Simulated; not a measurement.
Question: Write an input for a full relaxation of cell and atoms of CrSe2 with PBEsol (scalar-relativistic), a cutoff of 420 eV (density cutoff 4 times that), a Γ-centred 10×10×6 mesh and Gaussian smearing of 0.05 eV, with collinear spin, starting moments 2.00, 0.00, 0.00 μB on the atoms in order. Stop at forces under 0.01 eV/Å and stress under 0.04 GPa, or after 60 steps. Forces, stress and eigenvalues are wanted, and also Löwdin populations. The structure:
```
CELL_PARAMETERS angstrom
3.5829850544 0.0000000000 0.0000000000
-1.7914925272 3.1029560785 0.0000000000
0.0000000000 0.0000000000 5.7800985312
ATOMIC_POSITIONS crystal
Cr 0.0000000000 0.0000000000 0.0000000000
Se 0.3333333333 0.6666666667 0.2520000000
Se 0.6666666667 0.3333333333 0.7480000000
```

Answer: 
```yaml
crystal:
  lattice:
    - [3.5829850544, 0.0, 0.0]
    - [-1.7914925272, 3.1029560785, 0.0]
    - [0.0, 0.0, 5.7800985312]
  atoms:
    - { symbol: Cr, position: [0.0, 0.0, 0.0], spin: 2.0 }
    - { symbol: Se, position: [0.3333333333, 0.6666666667, 0.252] }
    - { symbol: Se, position: [0.6666666667, 0.3333333333, 0.748] }
basis:
  ecutwfc: 420
  ecutrho_ratio: 4
kpoints:
  mp_grid: { grid: [10, 10, 6] }
hamiltonian:
  xc: pbesol
scf:
  occupations: { method: gaussian, width: 0.05 }
output:
  forces: true
  stress: true
  eigenvalues: true
  populations: true
magnetization:
  spin_polarized: true
relax:
  f_tol: 0.01
  max_steps: 60
  cell: { stress_tol: 0.04 }
```

Launched as:
```sh
dft run input.yaml --threads 4 --pin off --max-ram 4096MiB --backend cpu --events-out ev --progress --plain --runs-dir out
```

Run as written, it has 46 valence electrons, 1099 plane waves at Γ (in the final cell), 12 symmetry operations and 72 irreducible k-points; it took 74 SCF iterations in all. 

The cell came from substitution into a structure type; whether the compound takes it is for experiment to say.

Timing: the PBEsol cell relaxation behind this (3 atoms in its input) took 64 s on 4 threads (processor not recorded). The program was a development build.
